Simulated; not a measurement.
Stackings of close-packed layers of MoN (capitals for Mo, lower case for the other element), each relaxed to a stress under 0.05 GPa; energies count from the stacking AcBaCb (R-3m).

Method: DFT PBE, scalar-relativistic, plane waves, PAW.

Settings: cutoff 420 eV, Γ-centred mesh 15×15×9 on the computed 4-atom cell, Gaussian smearing of 0.10 eV; no spin polarisation.

Start (AcBc):

```xyz
4
Lattice="3.2101 0.0000 0.0000 -1.6051 2.7800 0.0000 0.0000 0.0000 4.5523" Properties=species:S:1:pos:R:3 pbc="T T T"
Mo    0.0000    0.0000    0.0000
N     1.6051    0.9267    1.1381
Mo    0.0000    1.8534    2.2762
N     1.6051    0.9267    3.4143
```

Question: Give the relaxed structure and its energy.

Answer: The free energy falls by 495 meV/atom. It ends far from its start (an atom moved by over half a bond, or the period changed much).

```
excess energy (meV/atom)   : -101.6
spacing of like layers (Å) : 2.748
a (Å)                      : 2.921
gap on the mesh (eV)       : 0
```

Relaxed structure:
```xyz
4
Lattice="2.9206 0.0000 0.0000 -1.4603 2.5293 0.0000 0.0000 0.0000 5.4958" Properties=species:S:1:pos:R:3 pbc="T T T"
Mo    0.0000    0.0000    0.0000
N     1.4603    0.8431    1.3740
Mo    0.0000    1.6862    2.7479
N     1.4603    0.8431    4.1219
```

Small energy differences in metals hang on the k mesh (about 10 mJ/m² or 1 to 2 meV/atom on the mesh of the relaxation).

Time: 22 s on 2 threads of Intel(R) Xeon(R) 6975P-C (Granite Rapids), on a shared host, peak memory 0.46 GiB.